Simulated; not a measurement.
# Al₃As: from a trial structure to a relaxed crystal

All numbers below come from DFT PBE, scalar-relativistic, plane waves, PAW. Cutoff 420 eV, Γ-centred k mesh, Gaussian smearing, no spin polarisation in the final step.

A relaxed cell is given with its space group left out.

```yaml
crystal:
  lattice:
    - [3.11929, 1.80092, 4.51365]
    - [-3.11929, 1.80092, 4.51365]
    - [0.00000, -3.60185, 4.51365]
  atoms:
    - { symbol: Al, position: [0.00456, 0.49544, 0.75000] }
    - { symbol: Al, position: [0.75000, 0.00456, 0.49544] }
    - { symbol: Al, position: [0.49544, 0.75000, 0.00456] }
    - { symbol: Al, position: [0.99544, 0.50456, 0.25000] }
    - { symbol: Al, position: [0.25000, 0.99544, 0.50456] }
    - { symbol: Al, position: [0.50456, 0.25000, 0.99544] }
    - { symbol: As, position: [0.50000, 0.50000, 0.50000] }
    - { symbol: As, position: [0.00000, 0.00000, 0.00000] }
```

Formation energies are uncorrected and refer to the elements' standard structures at the same level.

(1) What space group does it have?

(2) How far does it lie from the elements in energy?

(3) Is it a metal?

Answers

(1) R-3c (No. 167). Conventional cell: a = 6.239 Å, c = 13.541 Å. Around Al lie 2 As at 2.62 Å, 4 Al at 2.75–2.89 Å and 4 Al at 3.27 Å; As has 6 Al at 2.62 Å.

(2) 0.06 eV/atom.

(3) Yes, bands cross the Fermi level on the 6×6×6 mesh.

The final run used a 6×6×6 mesh on its 8-atom cell and 0.10 eV smearing. The k mesh leaves about 4 meV/atom of noise in metals. The cell came from a trial start, so Al₃As may not exist in this structure.

Cost: 3 runs of about 1.2 core-minutes in all, on Intel Xeon 6975P-C (Granite Rapids) (shared hosts).